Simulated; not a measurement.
Theory: DFT PBE, scalar-relativistic, plane waves, PAW. Several structures of Ta2AlN2 were relaxed, and the powder pattern of one of them was computed from 10° to 70° in 2θ (λ = 1.5406 Å; lines under 1 % are left out).

Cu Kα1 powder pattern (kinematic, no thermal factors).
| 2θ (°) | relative intensity |
| --- | --- |
| 14.51 | 100 |
| 23.57 | 3 |
| 27.79 | 37 |
| 29.26 | 7 |
| 33.58 | 31 |
| 36.76 | 55 |
| 37.91 | 48 |
| 45.13 | 8 |
| 48.23 | 21 |
| 50.63 | 18 |
| 50.99 | 27 |
| 56.57 | 11 |
| 57.41 | 5 |
| 62.93 | 23 |
| 66.04 | 9 |

Problem. Which structure gives it?
A.

```cif
data_structure
_symmetry_space_group_name_H-M 'I4/mmm'
_symmetry_Int_Tables_number 139
_cell_length_a 3.0143
_cell_length_b 3.0143
_cell_length_c 16.2259
_cell_angle_alpha 90.000
_cell_angle_beta 90.000
_cell_angle_gamma 90.000
_cell_volume 147.43
loop_
_atom_site_label
_atom_site_type_symbol
_atom_site_symmetry_multiplicity
_atom_site_Wyckoff_symbol
_atom_site_fract_x
_atom_site_fract_y
_atom_site_fract_z
_atom_site_occupancy
Ta1 Ta 4 e 0.00000 0.00000 0.18392 1
Al1 Al 2 a 0.00000 0.00000 0.00000 1
N1 N 4 e 0.00000 0.00000 0.32228 1
```

B.

```cif
data_structure
_symmetry_space_group_name_H-M 'Cmmm'
_symmetry_Int_Tables_number 65
_cell_length_a 6.2484
_cell_length_b 7.6749
_cell_length_c 2.8645
_cell_angle_alpha 90.000
_cell_angle_beta 90.000
_cell_angle_gamma 90.000
_cell_volume 137.37
loop_
_atom_site_label
_atom_site_type_symbol
_atom_site_symmetry_multiplicity
_atom_site_Wyckoff_symbol
_atom_site_fract_x
_atom_site_fract_y
_atom_site_fract_z
_atom_site_occupancy
Ta1 Ta 4 j 0.50000 0.83448 0.50000 1
Al1 Al 2 a 0.00000 0.00000 0.00000 1
N1 N 4 g 0.68113 0.00000 0.00000 1
```

C.

```cif
data_structure
_symmetry_space_group_name_H-M 'P-4m2'
_symmetry_Int_Tables_number 115
_cell_length_a 3.7711
_cell_length_b 3.7711
_cell_length_c 6.0988
_cell_angle_alpha 90.000
_cell_angle_beta 90.000
_cell_angle_gamma 90.000
_cell_volume 86.73
loop_
_atom_site_label
_atom_site_type_symbol
_atom_site_symmetry_multiplicity
_atom_site_Wyckoff_symbol
_atom_site_fract_x
_atom_site_fract_y
_atom_site_fract_z
_atom_site_occupancy
Ta1 Ta 2 g 0.00000 0.50000 0.91408 1
Al1 Al 1 d 0.00000 0.00000 0.50000 1
N1 N 2 e 0.00000 0.00000 0.19534 1
```

Solution. C. Its strongest line, at 2θ = 14.51°, has d = λ/(2 sin θ) = 6.099 Å and is the (0 0 1) reflection of the conventional P-4m2 cell with a = 3.771 Å, c = 6.099 Å. The others have their strongest lines at 10.9° (A); 18.3° (B).

The cells needn't be stable.
